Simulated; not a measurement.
The calculation used an electronic-structure code, DFT PBE, scalar-relativistic, plane waves, PAW. Settings: cutoff 420 eV, Γ-centred meshes spaced at most about 0.3 Å⁻¹, and about 0.25 Å⁻¹ or finer for metals (2π included), Gaussian smearing. Spin is collinear.

These are static total energies at zero pressure.

Compare these two cells of CoSi4Ru3, each relaxed at this level.

A. (parallel moments up to 0.6 μB)

```
CELL_PARAMETERS angstrom
-2.91188 2.91188 2.91188
2.91188 -2.91188 2.91188
2.91188 2.91188 -2.91188
ATOMIC_POSITIONS crystal
Si 0.50000 0.50000 0.50000
Si 0.00000 0.50000 0.00000
Si 0.50000 0.00000 0.00000
Si 0.00000 0.00000 0.50000
Co 0.00000 0.00000 0.00000
Ru 0.50000 0.00000 0.50000
Ru 0.00000 0.50000 0.50000
Ru 0.50000 0.50000 0.00000
```

B. (parallel moments up to 0.6 μB)

```
CELL_PARAMETERS angstrom
5.79519 0.00000 0.00000
0.00000 5.79519 0.00000
0.00000 0.00000 2.92405
ATOMIC_POSITIONS crystal
Si 0.74464 0.74464 0.50000
Si 0.74464 0.25536 0.50000
Si 0.25536 0.74464 0.50000
Si 0.25536 0.25536 0.50000
Co 0.50000 0.50000 0.00000
Ru 0.00000 0.00000 0.00000
Ru 0.00000 0.50000 0.00000
Ru 0.50000 0.00000 0.00000
```

Problem. Which placement of the atoms is lower in energy, and by how much?

Solution. B is lower, by 19 meV/atom. The two share one framework of sites and differ in which element sits where. A has space group Im-3m (No. 229), 12.3 Å³/atom and no gap on its mesh; B has space group P4/mmm (No. 123), 12.3 Å³/atom and no gap. Counting Si atoms around Co and Ru (those within 1.25 times the shortest such distance or 1.15 times the sum of covalent radii, 1.27 where that leaves under three), A and B both have Co 8, Ru 8. Both come from invented guesses. Shaken at random and relaxed again, B came back. The lowest form computed isn't among them: it has space group P4/mmm (No. 123), 12.2 Å³/atom and lies 24 meV/atom below the best shown. Checks on B: no imaginary mode on a 1×1×4 q mesh.

For metals, differences of a few meV/atom aren't resolved. The magnetic state reached may not be the lowest. Cells without such a test can be saddle points.
